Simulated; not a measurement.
Computed with an electronic-structure code, DFT PBE, scalar-relativistic, plane waves, PAW. Settings: cutoff 420 eV, Γ-centred meshes spaced at most about 0.3 Å⁻¹, and about 0.25 Å⁻¹ or finer for metals (2π included), Gaussian smearing. No spin polarisation.

All energies are static (0 K, no zero-point motion).

Two forms of Ge7P were relaxed alike.

A.

```
CELL_PARAMETERS angstrom
4.00526 0.00000 0.00000
-2.00263 3.46866 0.00000
0.00000 0.00000 26.40339
ATOMIC_POSITIONS crystal
Ge 0.00000 0.00000 0.57274
Ge 0.33333 0.66667 0.69931
Ge 0.00000 0.00000 0.66721
Ge 0.33333 0.66667 0.17391
Ge 0.66667 0.33333 0.20621
Ge 0.66667 0.33333 0.82609
Ge 0.33333 0.66667 0.79379
Ge 0.00000 0.00000 0.04719
Ge 0.33333 0.66667 0.07952
Ge 0.00000 0.00000 0.95281
Ge 0.66667 0.33333 0.92048
Ge 0.00000 0.00000 0.42726
Ge 0.66667 0.33333 0.30069
Ge 0.00000 0.00000 0.33279
P 0.66667 0.33333 0.53773
P 0.33333 0.66667 0.46227
```

B.

```
CELL_PARAMETERS angstrom
3.99767 2.30806 6.87527
-3.99767 2.30806 6.87527
0.00000 -4.61611 6.87527
ATOMIC_POSITIONS crystal
Ge 0.56135 0.56135 0.56135
Ge 0.43914 0.93712 0.43914
Ge 0.05690 0.56712 0.05690
Ge 0.05690 0.05690 0.56712
Ge 0.56712 0.05690 0.05690
Ge 0.43914 0.43914 0.93712
Ge 0.93712 0.43914 0.43914
Ge 0.94310 0.94310 0.43288
Ge 0.43288 0.94310 0.94310
Ge 0.94310 0.43288 0.94310
Ge 0.56086 0.06288 0.56086
Ge 0.43865 0.43865 0.43865
Ge 0.06288 0.56086 0.56086
Ge 0.56086 0.56086 0.06288
P 0.93118 0.93118 0.93118
P 0.06882 0.06882 0.06882
```

Problem. Which is lower in energy, and by how much?

Solution. A is lower, by 28 meV/atom. A has space group P-3m1 (No. 164), 22.9 Å³/atom and no gap on its mesh; B has Ge and P ordered on diamond sites, space group R-3m (No. 166), 23.8 Å³/atom and no gap. A holds Ge–Ge nets (shortest 2.46 Å); B holds Ge–Ge bonds in all directions (shortest 2.47 Å). Even the lower one lies +0.03 eV/atom against the reference forms of the elements (uncorrected), so neither is stable at this level. In A, Ge on its first site is surrounded by 3 P at 2.49 Å and 1 Ge at 2.49 Å; Ge on its second site has 4 Ge at 2.46–2.49 Å; P is surrounded by 3 Ge at 2.49 Å; 5 more sites not described. In B, Ge on a site of symmetry 3m is surrounded by 4 Ge at 2.47–2.53 Å; around Ge on a site of symmetry m lie 4 Ge at 2.47–2.54 Å; P has 3 Ge at 2.39 Å and 1 P at 2.84 Å; 1 more site not described. Both come from invented guesses.

The k mesh leaves some 4 meV/atom of noise in the energy of each metallic cell. No dispersion correction is applied, so the spacing and binding between layers, chains or molecules are poorly described (P-3m1), and this can change margins and order among such cells. Cells relaxed within their symmetry can be saddle points.
